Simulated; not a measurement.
# Forms of Ti5Si2S: one energy to predict

Method: DFT PBE, scalar-relativistic, plane waves, PAW. All cells share a 420 eV cutoff and Γ-centred k meshes spaced at most about 0.3 Å⁻¹ (about 0.25 or finer for metals, 2π included). Cells run with spin keep no moment; the others have no spin polarisation.

These are static total energies at zero pressure. Rows are sorted by volume; energies count from the lowest form computed. Coordination counts S or Si atoms around Ti (for each partner element, those within 1.25 times its shortest distance or 1.15 times the sum of covalent radii, where it is the nearest in units of that sum or under 1.3; a plus sign parts groups by distance over the sum of covalent radii; a slash parts the counts of unlike sites).

```
row    form    source  atoms  coordination  V (Å³/atom)  gap on mesh (eV)  ΔE (meV/atom)
  1  I4/mcm  invented     16      Ti 5/4+2         15.0                 0              0
  2  P4/mmm  invented      8        Ti 5/8         15.1                 0            252
  3  I4/mcm  invented     16        Ti 4/6         15.1                 0             74
  4  P4/mmm  invented      8          Ti 6         15.2                 0            306
  5  P4/mmm  invented      8        Ti 4/6         15.3                 0            443
  6  I4/mmm  invented      8      Ti 2/1+4         16.2                 0              ?
```

The cell of row 6:

```
Ti Si S
1.0
    -3.54396    3.54396    2.57337
     3.54396   -3.54396    2.57337
     3.54396    3.54396   -2.57337
Ti Si S
5 2 1
Direct
  0.22569 0.22569 0.45137
  0.77431 0.77431 0.54863
  0.22569 0.77431 0.00000
  0.77431 0.22569 0.00000
  0.50000 0.50000 0.00000
  0.75000 0.25000 0.50000
  0.25000 0.75000 0.50000
  0.00000 0.00000 0.00000
```

**Question.** Estimate the missing energy, and say where the row ranks.

**Answer.** 0.50 eV/atom, which puts it above row 5, the highest in the table. Counting S or Si atoms around Ti, row 6 has Ti 2/1+4 and the lowest form (row 1) has Ti 5/4+2. The lowest form (row 1) holds Si–Si pairs (shortest 2.40 Å); in row 6 the shortest Si–Si distance is 2.57 Å, near bonding range too.

An observed structure of this formula, if there is one, may be missing.

Cells relaxed within their symmetry can be saddle points. Some structure types and database cells were kept out of the candidates from the start, so a known form may be missing.

The estimate places row 6 far above the ground form of this set, but its order relative to row 5 is much less certain, as the two energies lie close together. The cell gives plausible reasons for a high energy. One Ti site has only two S neighbours and no close Si, so it largely misses the Ti 3d–Si 3p bonding that helps hold titanium-rich silicides together. The four in-plane Ti–S contacts around each S are shorter than is usual in titanium sulfides, which suggests local compression despite the largest volume per atom in the table. The Si atoms form straight chains, but at 2.57 Å their contacts are weaker than the 2.40 Å pairs of row 1 and probably compensate little.

Coordination numbers alone cannot settle the ranking: rows 3 and 5 share the label Ti 4/6 yet differ widely in energy, so bond lengths, site geometry and Ti–Ti bonding must matter too. Nothing here tests even the lowest form against decomposition into titanium silicides and sulfides.
